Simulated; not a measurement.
Crystal: PdAu.

```xyz
2
Lattice="0.0000 2.6814 2.6814 2.6814 0.0000 2.6814 2.6814 2.6814 0.0000" Properties=species:S:1:pos:R:3 pbc="T T T"
Pd    0.0000    0.0000    0.0000
Au    2.6814    2.6814    2.6814
```

The cell was built by a generator and needn't be a form met in nature.

| Quantity | Value |
| --- | --- |
| Program | unnamed code |
| Task | relaxation of cell and atoms |
| Functional | HSE06 |
| Potentials or basis | built-in PAW |
| Cutoff | 420 eV (not typed: the program's choice for these potentials) |
| k mesh | 5 × 5 × 5 |
| Occupations | fermi-dirac, width 0.05 eV |
| Spin | no spin polarisation |

At the start: volume 19.28 Å³/atom.

Where does the relaxation end?

It ends after 5 steps and the volume is 18.91 Å³/atom (-1.9 %); space group Fm-3m (No. 225, to 0.05 Å).

Step by step:
```
step  energy change (eV)  largest force (eV/Å)  volume (Å³)
   1              0.0000                0.0000        38.56
   2             -0.0041                0.0000        37.40
   3             -0.0053                0.0000        37.86
   4             -0.0053                0.0000        37.83
   5             -0.0047                0.0000        37.83
```

Final structure:
```xyz
2
Lattice="0.0000 2.6643 2.6643 2.6643 0.0000 2.6643 2.6643 2.6643 0.0000" Properties=species:S:1:pos:R:3 pbc="T T T"
Pd    0.0000    0.0000    0.0000
Au    2.6643    2.6643    2.6643
```

Caveat: the k mesh is coarse (spacing up to 0.41 Å⁻¹), so the values aren't converged, least of all with exact exchange; the plane-wave basis is chosen anew once the cell has moved, so the energies of steps on either side of that aren't comparable; the PAW data sets come from PBE, with cores solved anew for the run's functional, which leaves a small shift of forces and pressure.

The HSE06 cell relaxation behind this (2 atoms in its input) needed 51 s (wall time) on one NVIDIA H100 GPU, with 2 threads of AMD EPYC 7R13 (Zen 3). The host was shared, so the time is rough. The program was a development build.
